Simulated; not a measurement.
Molecular dynamics on a 1×1×1 supercell (2 atoms) of CsI (rocksalt), relaxed with r2SCAN. Forces come from PBE: a Nosé-Hoover thermostat at fixed volume, 1000 K, steps of 2 fs. Computed, non-magnetic; the trajectory is short and the cell small, so nothing here is a converged average. The structure comes from a prototype and may be hypothetical.

```yaml
crystal:
  lattice:
    - [0.0, 3.8932108155, 3.8932108155]
    - [3.8932108155, 0.0, 3.8932108155]
    - [3.8932108155, 3.8932108155, 0.0]
  atoms:
    - { symbol: Cs, position: [0.0, 0.0, 0.0] }
    - { symbol: I, position: [0.5, 0.5, 0.5] }
kpoints:
  mp_grid: { grid: [4, 4, 4] }
hamiltonian:
  xc: pbe
scf:
  occupations: { method: fermi_dirac, width: 0.086 }
md:
  ensemble: nvt_nose_hoover
  temperature: 1000
  timestep: 2.0
  n_steps: 30
  initial_velocities: maxwell_boltzmann
  seed: 5153
```

Run as `dft run input.yaml --threads 4 --pin off --max-ram 3686MiB --backend cpu --events-out ev --progress --plain --runs-dir out`. It took 52 s on 4 threads of Arm Neoverse N1, with other jobs on the host, load about 0.8 per core; peak host memory 0.47 GiB.

```tsv
step	t (fs)	T (K)	free energy F from step 0 (meV/atom)	kinetic energy (meV/atom)	largest force (eV/Å)
0	0	1000	0.0	64.6	0.00
1	2	1000	0.0	64.6	0.01
2	4	998	0.1	64.5	0.02
3	6	996	0.3	64.4	0.03
4	8	992	0.5	64.1	0.04
5	10	988	0.8	63.9	0.05
6	12	983	1.1	63.5	0.06
7	14	977	1.5	63.1	0.07
8	16	970	2.0	62.7	0.08
9	18	962	2.5	62.2	0.09
10	20	953	3.0	61.6	0.10
11	22	944	3.7	61.0	0.11
12	24	933	4.4	60.3	0.12
13	26	922	5.1	59.6	0.13
14	28	910	5.9	58.8	0.14
15	30	897	6.8	57.9	0.15
16	32	883	7.7	57.1	0.16
17	34	868	8.7	56.1	0.17
18	36	853	9.7	55.1	0.18
19	38	837	10.8	54.1	0.19
20	40	820	11.9	53.0	0.21
21	42	803	13.1	51.9	0.22
22	44	785	14.3	50.8	0.23
23	46	767	15.6	49.6	0.24
24	48	748	16.9	48.3	0.25
25	50	728	18.2	47.1	0.26
26	52	708	19.6	45.8	0.27
27	54	688	21.0	44.4	0.28
28	56	667	22.5	43.1	0.29
29	58	646	24.0	41.7	0.31
30	60	624	25.5	40.3	0.32
```

The temperature goes from 1000 K to 624 K in 60 fs. The thermostat hasn't had time to restore it. The atoms start on their lattice sites with kinetic energy alone, so much of it first passes into potential energy. By the last step the atoms have moved 0.17 Å in the root mean square, the drift of the whole cell taken out, 0.17 Å at most.

Positions (Å) and forces (eV/Å) at step 30:
```
Cs  -0.053   0.058   0.149     0.079  -0.086  -0.295
I    3.949   3.832   3.737    -0.079   0.086   0.295
```
